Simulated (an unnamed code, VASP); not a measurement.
**H9C23N2: VASP beside the unnamed code**

Aim: how closely do two programs agree when they are given the same cell, functional and k mesh? The cell is taken from a series of runs on this material, whose earlier steps may have relaxed, scaled, displaced or heated it; both programs get it as it stands.

Program: the unnamed code. Level of theory: plane waves, with VASP 6.6.1 beside it; PBE. Results are calculated unless marked as measured.

## Step 1: The starting structure

The cell holds 34 atoms: 9 H, 2 N and 23 C. Its edges and angles: a = 5.044 Å, b = 5.044 Å, c = 21.664 Å, α = 90.0°, β = 90.0°, γ = 60.0°. It derives from C. As first built, before any earlier steps moved the atoms or strained the cell (in the runner's words): kind terminated face; group NH2; share_of_top_atoms 0.25; rest H; oxygen_in_back_bonds 0; lower_face H. Vacuum lies along c.

## Step 2: VASP: single point, PBE, pair 1

With cell and atoms fixed, the geometry can't cause a difference; cores, projectors, grids and the points listed under the comparison can.

Lines of VASP's logs that name or quote its potential files are left out.

Input file INCAR:

```
SYSTEM = H9C23N2
PREC = Accurate
ENCUT = 520
EDIFF = 1E-06
NELM = 120
ISMEAR = -1
SIGMA = 0.02
LREAL = Auto
ALGO = Normal
GGA = PE
NBANDS = 80
LORBIT = 11
LWAVE = .FALSE.
LCHARG = .FALSE.
ISIF = 2
LDIPOL = .TRUE.
IDIPOL = 3
DIPOL = 0.5 0.5 0.493
LVHAR = .TRUE.
LASPH = .TRUE.
GGA_COMPAT = .FALSE.
NELMDL = -8
KPAR = 4
```

Input file POSCAR:

```
H9C23N2
1.0
    5.0444997770      0.0000000000      0.0000000000
    2.5222498885      4.3686649563      0.0000000000
    0.0000000000      0.0000000000     21.6636689229
H N C
9 2 23
Direct
    0.1159760382      0.0891292305      0.6755632773
    0.7948947314      0.0891292305      0.6755632773
    0.5013420124      0.9973159754      0.6380537705
    0.0004231514      0.5041500080      0.6380806533
    0.4954268408      0.5041500080      0.6380806533
    0.0000000001      0.0000000000      0.3231216290
    0.5000000000      0.0000000000      0.3231216290
    0.0000000001      0.5000000000      0.3231216290
    0.5000000000      0.5000000000      0.3231216290
    0.0109837726      0.9780324549      0.6578005088
    0.8334707870      0.3330584261      0.5649750358
    0.0006112277      0.9987775447      0.5895892522
    0.5001803202      0.9996393598      0.5870464613
    0.0001640749      0.4993059563      0.5872105141
    0.5005299690      0.4993059563      0.5872105141
    0.3333934910      0.3332130181      0.5645400619
    0.8339420048      0.8325173507      0.5649835511
    0.3335406446      0.8325173507      0.5649835511
    0.8338167338      0.3323665326      0.4933249981
    0.3334520942      0.3330958116      0.4930828511
    0.8338470336      0.8337874866      0.4933287555
    0.3323654798      0.8337874866      0.4933287555
    0.1665808580      0.1666050259      0.4694222471
    0.6668141162      0.1666050259      0.4694222471
    0.1666680492      0.6666639016      0.4694554058
    0.6667004160      0.6665991682      0.4696921783
    0.1666666666      0.1666666670      0.3981251810
    0.6666666666      0.1666666670      0.3981251810
    0.1666666666      0.6666666670      0.3981251810
    0.6666666666      0.6666666670      0.3981251810
    0.0000000001      0.0000000000      0.3743594880
    0.5000000000      0.0000000000      0.3743594880
    0.0000000001      0.5000000000      0.3743594880
    0.5000000000      0.5000000000      0.3743594880
```

Input file KPOINTS:

```
Automatic mesh
0
Gamma
6 6 1
0 0 0
```

PAW data sets: H, N and C (PBE family, release 64).

The run is started by

```console
mpirun -np 4 vasp_std
```

Numbers of over 12 decimals in the logs are rounded to 6 here.

The log of the run:

```text
[banner, memory and clock lines left out]
running    4 mpi-ranks, on    1 nodes
[...]
LDA part: xc-table for (Slater+PW92), standard interpolation
 POSCAR, INCAR and KPOINTS ok, starting setup
[...]
entering main loop
       N       E                     dE             d eps       ncg     rms          rms(c)
DAV:   1     0.781380681367E+03    0.78138E+03   -0.50038E+04  2096   0.119E+03
DAV:   2    -0.167600157899E+03   -0.94898E+03   -0.90025E+03  2904   0.287E+02
DAV:   3    -0.264959296510E+03   -0.97359E+02   -0.96348E+02  2632   0.925E+01
DAV:   4    -0.267612963726E+03   -0.26537E+01   -0.26374E+01  2904   0.171E+01
[...]
DAV:  27    -0.254749711949E+03   -0.17344E-04   -0.11926E-05  2088   0.562E-03    0.254E-03
DAV:  28    -0.254749717788E+03   -0.58384E-05   -0.40080E-06  1944   0.600E-03    0.113E-03
DAV:  29    -0.254749718509E+03   -0.72091E-06   -0.26511E-06  2024   0.227E-03
   1 F= -.25474972E+03 E0= -.25474344E+03  d E =-.125633E-01
```

From OUTCAR (step 2):

```text
  Total        3.5520173      2.7614867     -1.0817212      0.0000000     -0.3420798      0.0000000
  in kB       11.9202893      9.2673312     -3.6301708      0.0000000     -1.1479929      0.0000000
  external PRESSURE =       5.8524832 kB  Pullay stress =       0.0000000 kB

 POSITION                                       TOTAL-FORCE (eV/Angst)
 -----------------------------------------------------------------------------------
      0.80985      0.38938     14.63518         0.441456      0.018809      0.483252
      4.23465      0.38938     14.63518        -0.441456      0.018809      0.483252
      5.04450      4.35694     13.82259         0.000000      0.095625      0.251276
      1.27373      2.20246     13.82317        -0.282367     -0.219059      0.154884
      3.77077      2.20246     13.82317         0.282367     -0.219059      0.154884
      0.00000      0.00000      7.00000         0.000000      0.007496      0.105821
      2.52225      0.00000      7.00000         0.000000     -0.001887      0.095709
      1.26112      2.18433      7.00000        -0.009374     -0.002114      0.098831
      3.78337      2.18433      7.00000         0.009374     -0.002114      0.098831
      2.52225      4.27270     14.25037        -0.000000      0.329823     -1.510645
      5.04450      1.45502     12.23943        -0.000000      0.364254     -0.433590
      2.52225      4.36332     12.77267         0.000000     -2.004864      1.374248
      5.04450      4.36709     12.71758         0.000000     -0.239407      0.003783
      1.26020      2.18130     12.72113         1.147864      0.768972      0.312526
[...]
-----------------------------------------------------------------------------------
    total drift:                               -0.000002     -0.006746     -0.033420

  FREE ENERGIE OF THE ION-ELECTRON SYSTEM (eV)
  ---------------------------------------------------
  free  energy   TOTEN  =      -254.7497185088 eV

  energy  without entropy=     -254.7371552363  energy(sigma->0) =     -254.74343687

[... 3 further parts left out ...]
[key lines of the parts left out:]
E-fermi :   3.0133
```

## Step 3: unnamed code: single point, PBE, pair 1

The unnamed code runs on its PAW soft_1 files.

The same cell, functional, mesh and smearing now go to the unnamed code, which takes its cutoff from its data sets.

Input file input.yaml:

```yaml
crystal:
  lattice:
    - [5.044499777, 0.0, 0.0]
    - [2.5222498885, 4.3686649563, 0.0]
    - [0.0, 0.0, 21.6636689229]
  atoms:
    - { symbol: H, position: [0.1159760381, 0.0891292305, 0.6755632773] }
    - { symbol: H, position: [0.7948947313, 0.0891292305, 0.6755632773] }
    - { symbol: "N", position: [0.0109837726, -0.0219675451, 0.6578005088] }
    - { symbol: H, position: [0.5013420123, -0.0026840246, 0.6380537705] }
    - { symbol: H, position: [0.0004231513, 0.504150008, 0.6380806533] }
    - { symbol: H, position: [0.4954268407, 0.504150008, 0.6380806533] }
    - { symbol: C, position: [0.0006112276, -0.0012224553, 0.5895892522] }
    - { symbol: C, position: [0.5001803201, -0.0003606402, 0.5870464613] }
    - { symbol: C, position: [0.0001640748, 0.4993059563, 0.5872105141] }
    - { symbol: C, position: [0.5005299689, 0.4993059563, 0.5872105141] }
    - { symbol: "N", position: [0.833470787, 0.3330584261, 0.5649750358] }
    - { symbol: C, position: [0.333393491, 0.3332130181, 0.5645400619] }
    - { symbol: C, position: [0.8339420047, 0.8325173507, 0.5649835511] }
    - { symbol: C, position: [0.3335406446, 0.8325173507, 0.5649835511] }
    - { symbol: C, position: [0.8338167337, 0.3323665326, 0.4933249981] }
    - { symbol: C, position: [0.3334520942, 0.3330958116, 0.4930828511] }
    - { symbol: C, position: [0.8338470336, 0.8337874866, 0.4933287555] }
    - { symbol: C, position: [0.3323654798, 0.8337874866, 0.4933287555] }
    - { symbol: C, position: [0.166580858, 0.1666050259, 0.4694222471] }
    - { symbol: C, position: [0.6668141161, 0.1666050259, 0.4694222471] }
    - { symbol: C, position: [0.1666680492, 0.6666639016, 0.4694554058] }
    - { symbol: C, position: [0.6667004159, 0.6665991682, 0.4696921783] }
    - { symbol: C, position: [0.1666666665, 0.166666667, 0.398125181] }
    - { symbol: C, position: [0.6666666665, 0.166666667, 0.398125181] }
    - { symbol: C, position: [0.1666666665, 0.666666667, 0.398125181] }
    - { symbol: C, position: [0.6666666665, 0.666666667, 0.398125181] }
    - { symbol: C, position: [0.0, 0.0, 0.374359488] }
    - { symbol: C, position: [0.5, 0.0, 0.374359488] }
    - { symbol: C, position: [0.0, 0.5, 0.374359488] }
    - { symbol: C, position: [0.5, 0.5, 0.374359488] }
    - { symbol: H, position: [0.0, 0.0, 0.323121629] }
    - { symbol: H, position: [0.5, 0.0, 0.323121629] }
    - { symbol: H, position: [0.0, 0.5, 0.323121629] }
    - { symbol: H, position: [0.5, 0.5, 0.323121629] }
kpoints:
  mp_grid: { grid: [6, 6, 1] }
scf:
  occupations: { method: fermi_dirac, width: 0.02 }
  n_extra_bands: 26
hamiltonian:
  xc: pbe
  pseudopotentials: { kind: paw, paw: { folder: soft_1 } }
output:
  forces: true
  write_potential: true
  volumetric_format: []
efield:
  axis: 3
  dipole_correction: true
```

The run is started by

```console
dft run input.yaml --threads 4 --pin off --max-ram 11264MiB --backend cpu --events-out ev --progress --plain --runs-dir out
```

The log of the run:

```text
scf.n_extra_bands = 26 over 56 filled bands (N_el = 111.0): the run solves 82 bands
Engine: dft, x86_64-unknown-linux-gnu
Pseudopotentials: kind: paw
Pseudopotential: H, paw, valence charge 1, recommended cutoff 420 eV (normal), soft_1/H.paw
Pseudopotential: N, paw, valence charge 5, recommended cutoff 420 eV (normal), soft_1/N.paw
Pseudopotential: C, paw, valence charge 4, recommended cutoff 420 eV (normal), soft_1/C.paw
Functional definition: PBE
  parameter kappa = 0.804
  parameter beta = 0.066725
  exchange = pbe_x(kappa = kappa, mu = beta*pi^2/3)
  correlation = pbe_c(beta = beta)
Crystal: 34 atoms, lattice volume = 477.418 Å³
Basis set: ecut = 420 eV, 9415 PW (Γ), exchange–correlation on 72×72×300 points (8 copies of the dense FFT grid, shifted against one another)
Bands: 82, of which v1, the nominal top of the filled ones, is band 56 counted from 1 (55 counted from 0)
Symmetry: 2 space group operations
Space group: Cm (ITA 8), of the structure as read, at distance tolerance 7.8e-5 Å
k-points: 13 of 36 (time reversal used)
Non-local potential: H, projectors of the file, l = 0: 2, l = 1: 1
Non-local potential: N, projectors of the file, l = 0: 2, l = 1: 2, l = 2: 1
Non-local potential: C, projectors of the file, l = 0: 2, l = 1: 2, l = 2: 1
PAW form: soft (Blöchl's): semilocal exchange-correlation on the pseudo side does not see the compensation charge
PAW one-centre angular grid: H, 110 points (default); XC on 64 Gauss nodes
PAW one-centre angular grid: N, 110 points (default); XC on 64 Gauss nodes
PAW one-centre angular grid: C, 110 points (default); XC on 64 Gauss nodes
Initial density: superposition of atomic densities (neutral atoms: chi_scale 0, normalization atom)
Initial wavefunctions: pseudopotential atomic-orbital guess
Functional: x = pbe(κ = 0.804, μ = 0.219515), c = pbe(β = 0.066725)
SCF iter   1: F=—  HF=-6689.508865 eV  |F-HF|=—  |Δ(HF+E_count)|=         —  Δρ=8.96e-2  dr2=3.73e1  ethr=3.10e-3  p=-0.000 e·Å  D=-5.86e-7 V/Å  ΔV_dip=0.00 eV  dr2_dipole=1.48e-1  V_vac-E_F(+/−)=3.97/3.97 eV  ⟨swp⟩=8.8  Hψ=6653  notcnv=0  defer=107
efield: sawtooth ramp at fractional position 0.9493 (placed from the atoms, in the widest stretch of the axis that holds none; the zero of the levels goes with the place), width 0.1000; the density the first Hamiltonian is built on has a dipole p = -0.000 e·Å; the dipole correction subtracts the counter field D = -5.86e-7 V/Å, which shifts the + side's vacuum level by +0.00 eV against the − side's; the planar-averaged density in the ramp window peaks in size at 5.0e-6 e/Å³
preconditioner: auto → LDOS  [insulator: Δε(μ)=0.103 eV  Ē_g=16.706 eV  σ=0.020 eV  W_gap=0.62  n_scr=80 (ndim 8)  ℏωp=17.9 eV  f_vac=0.546  D(μ)=4.24/eV (n_scr^D=8)  ε∞_Penn≈2.1  β→1.0]
SCF iter   2: F=—  HF=-6681.535016 eV  |F-HF|=—  |Δ(HF+E_count)|=    7.97e0  Δρ=4.21e-2  dr2=2.31e1  ethr=3.10e-3  p=-0.244 e·Å  D=-9.23e-2 V/Å  ΔV_dip=2.00 eV  dr2_dipole=1.25e1  V_vac-E_F(+/−)=2.05/0.05 eV  ⟨swp⟩=13.3  Hψ=5210  notcnv=0  defer=250
SCF iter   3: F=—  HF=-6689.095297 eV  |F-HF|=—  |Δ(HF+E_count)|=    7.56e0  Δρ=4.34e-2  dr2=2.06e2  ethr=3.10e-3  p=0.779 e·Å  D=2.95e-1 V/Å  ΔV_dip=-6.40 eV  dr2_dipole=1.07e2  V_vac-E_F(+/−)=1.84/8.39 eV  ⟨swp⟩=11.9  Hψ=4276  notcnv=0  defer=266  recentre
SCF iter   4: F=—  HF=-6678.766566 eV  |F-HF|=—  |Δ(HF+E_count)|=    1.03e1  Δρ=1.61e-2  dr2=3.85e0  ethr=3.10e-3  p=0.619 e·Å  D=2.35e-1 V/Å  ΔV_dip=-5.08 eV  dr2_dipole=3.54e0  V_vac-E_F(+/−)=1.14/6.19 eV  ⟨swp⟩=9.4  Hψ=3194  notcnv=0  defer=265
SCF iter   5: F=—  HF=-6678.114242 eV  |F-HF|=—  |Δ(HF+E_count)|=   6.52e-1  Δρ=8.20e-3  dr2=1.72e0  ethr=3.10e-3  p=0.374 e·Å  D=1.42e-1 V/Å  ΔV_dip=-3.07 eV  dr2_dipole=1.99e0  V_vac-E_F(+/−)=1.39/4.45 eV  ⟨swp⟩=5.7  Hψ=1521  notcnv=0  defer=260
SCF iter   6: F=—  HF=-6677.920761 eV  |F-HF|=—  |Δ(HF+E_count)|=   1.93e-1  Δρ=5.47e-3  dr2=9.14e-1  ethr=1.55e-3  p=0.164 e·Å  D=6.21e-2 V/Å  ΔV_dip=-1.34 eV  dr2_dipole=9.97e-1  V_vac-E_F(+/−)=1.73/3.06 eV  ⟨swp⟩=5.8  Hψ=1663  notcnv=0  defer=264
SCF iter   7: F=—  HF=-6677.844915 eV  |F-HF|=—  |Δ(HF+E_count)|=   7.58e-2  Δρ=2.88e-3  dr2=8.06e-1  ethr=8.23e-4  p=-0.019 e·Å  D=-7.35e-3 V/Å  ΔV_dip=0.16 eV  dr2_dipole=6.07e-1  V_vac-E_F(+/−)=1.97/1.80 eV  ⟨swp⟩=6.7  Hψ=1763  notcnv=0  defer=255
SCF iter   8: F=—  HF=-6677.801905 eV  |F-HF|=—  |Δ(HF+E_count)|=   4.30e-2  Δρ=2.48e-3  dr2=1.80e-1  ethr=7.26e-4  p=0.034 e·Å  D=1.28e-2 V/Å  ΔV_dip=-0.28 eV  dr2_dipole=1.61e-1  V_vac-E_F(+/−)=2.13/2.40 eV  ⟨swp⟩=6.5  Hψ=1586  notcnv=0  defer=254
SCF iter   9: F=—  HF=-6677.804208 eV  |F-HF|=—  |Δ(HF+E_count)|=   2.30e-3  Δρ=1.85e-3  dr2=2.10e-1  ethr=1.62e-4  p=0.023 e·Å  D=8.79e-3 V/Å  ΔV_dip=-0.19 eV  dr2_dipole=2.26e-1  V_vac-E_F(+/−)=2.24/2.42 eV  ⟨swp⟩=4.0  Hψ=1260  notcnv=0  defer=252
[...]
SCF 1 converged in 22 iterations: F = -6677.796176 eV  dr2 = 2.74e-8
  greatest PAW one-centre occupation: 0.807 electrons in one spin orbital (limit 2), on the N atom at site 2 (counted from 0), in its partial waves of l = 0
WARN: The output density's exchange-correlation potential varies sharply where the density is thin. Do not read a vacuum level from v_tot or v_xc, or from such a field of the output density. On a cell that repeats whose density bears no net charge and no dipole along the vacuum's axis use v_es (v_loc + v_h of the components); under efield.dipole_correction with no amplitude use v_es + v_field, which holds any externa [...]
SCF converged after 22 iterations
Free energy (F): -6677.796176 eV
Harris-Foulkes:  -6677.796176 eV  (|F-HF|=2.59e-8)
Internal energy: -6677.783565 eV  (E = F + TS)
E sigma→0 (E₀):  -6677.789870 eV
Entropy (-TS):   -0.012611 eV (-0.371 meV/atom)
Fermi energy:    4.132705 eV
Dipole field:    D = -0.019621 V/Å  (p = -0.051768 e·Å, saw-weighted, corrected)
Work function:   Φ+ = 2.5638 eV   Φ− = 2.1368 eV (in doubt: plateau slope 1.6e-2 eV/Å)
Levels:          The Fermi level and band energies are counted from a zero that moves with the ramp; work functions are not
Vacuum region:   at the solve's end the planar-averaged density reaches 1.25e-4 e/Å³ inside the ramp window [0.9032, 0.0955] (bound 1e-5 e/Å³)
--- Per-component energies (eV) ---
  E_band       = -956.301181
  E_kinetic    = 2441.500355
  E_local      = -83463.792742  (includes V_loc(G=0)·N_el)
  E_nonlocal   = 603.573207
  E_hartree    = 40645.201886
  E_xc         = -1292.117650
  E_vxc        = -1603.351009  (∫ρ·V_xc dr)
  E_paw        = -2560.607762  (= ΣΔE_a)
  E_vpaw       = -224.277787  (= ΣTr[D̂ρ^β])
  E_aug_tail   = -0.007251  (compensation charges beyond the density's cutoff)
  E_efield     = 0.000508  (sawtooth field / dipole correction)
  E_vefield    = -0.342889  (∫n·V_field dr)
  E_ewald      = 36948.465883
  E_smearing   = -0.012611  (= −TS)
  E_closure    = -0.000000  (closes the sum)
  Σ components = -6677.796176   (vs F -6677.796176, Δ=0.00e0)
--- Forces (eV/Å), atoms counted from 1 ---
  atom   1  H      0.44079662     0.03943369     0.47673863
  atom   2  H     -0.44079662     0.03943369     0.47673863
  atom   3  N      0.00000000     0.28055274    -1.55487219
  atom   4  H      0.00000000     0.09619903     0.22593016
  atom   5  H     -0.28330134    -0.22076333     0.13179135
  atom   6  H      0.28330134    -0.22076333     0.13179135
  atom   7  C      0.00000000    -1.99348905     1.40212834
  atom   8  C      0.00000000    -0.24025758     0.01778412
  atom   9  C      1.14522760     0.76920996     0.31988002
  atom  10  C     -1.14522760     0.76920996     0.31988002
  atom  11  N      0.00000000     0.37046680    -0.43356023
  atom  12  C      0.00000000    -0.38228909    -0.40858402
  atom  13  C     -0.33873969     0.31528431    -0.56293331
  atom  14  C      0.33873969     0.31528431    -0.56293331
  atom  15  C      0.00000000     0.01146986    -0.99281516
  atom  16  C      0.00000000     0.08128237     0.01784024
  atom  17  C      0.05741921    -0.02708895     0.01003275
  atom  18  C     -0.05741921    -0.02708895     0.01003275
  atom  19  C      0.08267029    -0.05295675     0.43570945
  atom  20  C     -0.08267029    -0.05295675     0.43570945
  atom  21  C      0.00000000    -0.00104913    -0.06917713
  atom  22  C      0.00000000     0.13000437     0.35529324
  atom  23  C     -0.19351991     0.09982953    -0.95534309
  atom  24  C      0.19351991     0.09982953    -0.95534309
  atom  25  C      0.00000000     0.00670773    -0.88691129
  atom  26  C      0.00000000    -0.20671870    -0.83940862
  atom  27  C      0.00000000    -0.04109774     0.66649188
  atom  28  C      0.00000000     0.00214508     0.90948006
  atom  29  C      0.04165546     0.01986275     0.69365629
  atom  30  C     -0.04165546     0.01986275     0.69365629
  atom  31  H      0.00000000     0.00727087     0.12882439
  atom  32  H      0.00000000    -0.00209526     0.11843015
  atom  33  H     -0.00933203    -0.00236793     0.12202752
  atom  34  H      0.00933203    -0.00236793     0.12202752
  max |Σ_I F_I| component: 1.11e-5 eV/Å
--- Band table (eV; the first three rows and the last of 13) ---
  k-point 0: bands = [... 52 lower, -1.4458, -0.1483, -0.1412, 3.6391, 3.7620, 3.9922, 5.0811, 5.1308, ... 22 higher]
  k-point 1: bands = [... 52 lower, -1.6522, -0.8539, -0.4177, 3.8372, 4.0649, 4.1526, 5.1713, 5.5867, ... 22 higher]
  k-point 2: bands = [... 52 lower, -1.9159, -1.5887, -1.0844, 4.1240, 4.4794, 4.6155, 5.1535, 5.6789, ... 22 higher]
  k-point 12: bands = [... 52 lower, -2.2609, -1.7814, -1.5280, 4.7479, 5.0073, 5.1804, 5.4611, 5.6385, ... 22 higher]
```

It took 24 s on 4 threads of Intel Xeon Platinum 8375C at 2.90GHz (Ice Lake), shared host; peak memory 1.3 GiB.

## Step 4: Side by side

Known differences besides the potentials themselves: the cutoff is 420 eV in the unnamed code and 520 eV in VASP (PREC = Accurate, projectors in real space). Total energies have different zeros and are not compared.

The two programs side by side:

```
                                   quantity  unnamed  VASP  difference
 work function, lower of the two faces (eV)    2.13  2.14       -0.01
work function, higher of the two faces (eV)    2.56  2.56        0.00
```

Forces on 8 of the 34 atoms, those with the largest forces and the largest differences (eV/Å; atoms numbered as in POSCAR):

```
atom        unnamed x, y, z           VASP x, y, z
  H3    0.000, 0.096, 0.226    0.000, 0.096, 0.251
 N10   0.000, 0.281, -1.555   0.000, 0.330, -1.511
 C12   0.000, -1.993, 1.402   0.000, -2.005, 1.374
 C14    1.145, 0.769, 0.320    1.148, 0.769, 0.313
 C15   -1.145, 0.769, 0.320   -1.148, 0.769, 0.313
 C19   0.000, 0.011, -0.993   0.000, 0.011, -0.999
 C27  -0.194, 0.100, -0.955  -0.194, 0.100, -0.954
 C28   0.194, 0.100, -0.955   0.194, 0.100, -0.954
```

The forces differ by 10 meV/Å r.m.s., which is 2.2 % of the r.m.s. force of 0.471 eV/Å (both taken over all components). Where the cell holds vacuum, a pressure given here is an average over it and none of the material.

(Continued in part 2 of 2.)

[Lines on the potential files, build, host, timing and source positions are cut from VASP's logs without a mark.]

[Logs are printed without paths, hosts, clocks, repeated set-up lines and the standing remarks that a program may print on its own settings, such as how far it seeks lower states.]

[Hosts, paths, dates, database ids (printed as entryN), source tags and the programs' standing remarks are cut or masked in the printed files.]

[VASP runs that did not converge can be left out without a line of their own.]
